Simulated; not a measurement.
# Calculated 119Sn Mössbauer parameters for Sn₂S₃ under strain

Cell: an entry of the Crystallography Open Database (COD), relaxed with PBE at fixed cell and then changed (z compressed by 2 %, ions relaxed).

```
CELL_PARAMETERS angstrom
8.86400 0.00000 0.00000
0.00000 3.74700 0.00000
0.00000 0.00000 13.73960
ATOMIC_POSITIONS crystal
Sn 0.16802 0.25000 0.94830
Sn 0.83198 0.75000 0.05170
Sn 0.66802 0.25000 0.55170
Sn 0.33198 0.75000 0.44830
Sn 0.49209 0.75000 0.82926
Sn 0.50791 0.25000 0.17074
Sn 0.99209 0.75000 0.67074
Sn 0.00791 0.25000 0.32926
S 0.29002 0.25000 0.78341
S 0.70998 0.75000 0.21659
S 0.79002 0.25000 0.71659
S 0.20998 0.75000 0.28341
S 0.98306 0.75000 0.89034
S 0.01694 0.25000 0.10966
S 0.48306 0.75000 0.60966
S 0.51694 0.25000 0.39034
S 0.34238 0.75000 0.00877
S 0.65762 0.25000 0.99123
S 0.84238 0.75000 0.49123
S 0.15762 0.25000 0.50877
```

Atoms are numbered from 1 in the order listed; like atoms form one site, named after its first atom.

Computed with an electronic-structure code: DFT, PBE, plane waves and PAW, scalar-relativistic, 420 eV cutoff, Γ-centred 4×9×3 k-points, Fermi–Dirac smearing 0.02 eV.

Isomer shifts (against SnO₂) follow from the electron density at the nucleus, δ = α(ρ − ρ₀), with α = 0.099 mm s⁻¹ a₀³ and ρ₀ = 183191.44 a₀⁻³ from a line fitted to 8 measured compounds at this level of theory (rms miss 0.12 mm/s). ΔE_Q = ½eQV_zz(1 + η²/3)^½ with Q = -0.132 b for the 23.9 keV state.

Task: Give the isomer shift and quadrupole splitting of each Sn site.

Result: 

```csv
site,atoms,first shell,ρ − ρ₀ (a₀⁻³),δ (mm/s),ΔE_Q (mm/s),η
Sn1,"1, 2, 3, 4",6 S at 2.51–2.61 Å,11.5,1.14,0.30,0.62
Sn5,"5, 6, 7, 8",6 S at 2.67–3.26 Å; also 2 S at 3.59 Å,35.8,3.54,1.00,0.71
```

The shift of Sn1 is between ionic Sn(IV) and covalent tin. The shift of Sn5 is typical of Sn(II), and the large splitting points to a stereochemically active lone pair.

Without spin–orbit coupling (the program notes it for Sn) the gradients can shift by some per cent, and by up to a factor of two, as the program warns. With a gap of 0.5 eV on this mesh, the gradients can still move by some per cent as the k-mesh gets denser. Shifts outside the range of the fitted compounds (-0.5 to 3.2 mm/s for Sn) are extrapolations.

Timing: the run behind this (20 atoms in its input) took 2.4 min of wall time on 4 threads of Arm Neoverse V1, with a peak memory of 2.2 GiB. The command was `dft run input.yaml --threads 4 --pin off --max-ram 8192MiB --backend cpu --events-out ev --progress --plain --runs-dir out`. The host was shared with other jobs. The program was a development build.
